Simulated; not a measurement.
Method: DFT PBE, scalar-relativistic, plane waves, PAW. All cells share a 420 eV cutoff and Γ-centred k meshes spaced at most about 0.3 Å⁻¹ (about 0.25 or finer for metals, 2π included). No spin polarisation.

Each guess is relaxed in cell and atoms at zero pressure, on a coarse mesh first where it starts far from rest and then on a converged one. The steps can't lower the symmetry of the start, but it can rise. Energies are static (0 K, no zero-point motion).

Two unrelaxed guesses for PdWSe4:

A.

```
CELL_PARAMETERS angstrom
-3.36308 3.36308 2.89619
3.36308 -3.36308 2.89619
3.36308 3.36308 -2.89619
ATOMIC_POSITIONS crystal
Pd 0.50000 0.50000 0.00000
W 0.00000 0.00000 0.00000
Se 0.91367 0.41367 0.82734
Se 0.58633 0.08633 0.17266
Se 0.08633 0.91367 0.50000
Se 0.41367 0.58633 0.50000
```

B.

```
CELL_PARAMETERS angstrom
5.91567 0.00000 0.00000
-2.95783 5.12312 0.00000
0.00000 0.00000 4.88694
ATOMIC_POSITIONS crystal
Pd 0.33333 0.66667 0.00000
W 0.00000 0.00000 0.00000
Se 0.66667 0.33333 0.00000
Se 0.49933 0.99866 0.50000
Se 0.00134 0.50067 0.50000
Se 0.49933 0.50067 0.50000
```

Question: Where do they end, and which end is lower?

Answer: A ends lower, by 0.94 eV/atom. A: I422 at 21.8 Å³/atom → I422 at 18.8 Å³/atom; B: P-6m2 at 24.7 Å³/atom → P-6m2 at 25.2 Å³/atom. Counting Se atoms around Pd and W (those within 1.25 times the shortest such distance or 1.15 times the sum of covalent radii, 1.27 where that leaves under three), the end of A has Pd 8, W 8 and the end of B has Pd 3, W 3. The end of B holds Se–Se nets (shortest 2.45 Å); in the end of A the shortest Se–Se distance is 3.00 Å. End of A. Conventional cell: a = 6.151 Å, c = 5.960 Å. Pd has 8 Se at 2.72 Å and 2 W at 2.98 Å; W has 8 Se at 2.72 Å and 2 Pd at 2.98 Å; around Se lie 2 Pd at 2.72 Å, 2 W at 2.72 Å, 1 Se at 3.00 Å and 6 Se at 3.22–3.27 Å. End of B. Conventional cell: a = 4.906 Å, c = 7.243 Å. Pd is surrounded by 3 Se at 2.83 Å and 3 W at 2.83 Å; W has 3 Se at 2.83 Å and 3 Pd at 2.83 Å; around Se on a site of symmetry -6m2 lie 3 W at 2.83 Å and 3 Pd at 2.83 Å; 1 more site not described.

Ends held by symmetry can be saddle points. Neither end is the lowest form computed: that has space group F-43m (No. 216) and lies 49 meV/atom below the better end. Even the lowest of the cells shown lies +0.21 eV/atom against the elements. Weakly bound directions are ill-defined at this level, which has no dispersion term (P-6m2), and this can change margins and order among such cells. Spin–orbit coupling, which can matter for W, is left out. Some structure types and database cells were kept out of the candidates from the start, so a known form may be missing.
